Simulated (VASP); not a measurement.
A run of VASP 6.6.1 is set up as follows.

Contents of INCAR:

```
SYSTEM = TiAs
ALGO = Normal ; EDIFF = 1E-7
ENCUT = 520 ; GGA = PE
ISIF = 2 ; ISMEAR = -1
LASPH = .TRUE. ; LCHARG = .FALSE.
LREAL = .FALSE. ; LWAVE = .FALSE.
NBANDS = 16 ; NELM = 100
PREC = Accurate ; SIGMA = 0.05
```

KPOINTS

```
k-points
0
G
  9 9 8
  0 0 0
```

POSCAR

```
TiAs
1.0
    1.8268700000     -2.4281700000      0.0000000000
    1.8268700000      2.4281700000      0.0000000000
    0.0000000000      0.0000000000      3.5422300000
Ti As
1 1
Direct
    0.0000000000      0.0000000000      0.0000000000
    0.5000000000      0.5000000000      0.5000000000
```

Potentials or basis: VASP PAW PBE potentials, release 64 (Ti_sv, As).

The run is started by

```console
$ cat potpaw_PBE.64/Ti_sv/POTCAR potpaw_PBE.64/As/POTCAR > POTCAR
$ mpirun -np 1 vasp_std > vasp.out
```

Task: Predict the band gap on the k mesh.

Result: None (metal or under the smearing width).

Task: Predict the pressure.

Result: 6.8 GPa.

Stress tensor (GPa, compression positive):
```
6.73 0.00 0.00
0.00 7.11 0.00
0.00 0.00 6.57
```

Run time: the PBE single point behind this (2 atoms in its input) took 27 s of wall time on one MPI rank of Intel Xeon Platinum 8488C (Sapphire Rapids). The host was shared, so the time is rough.
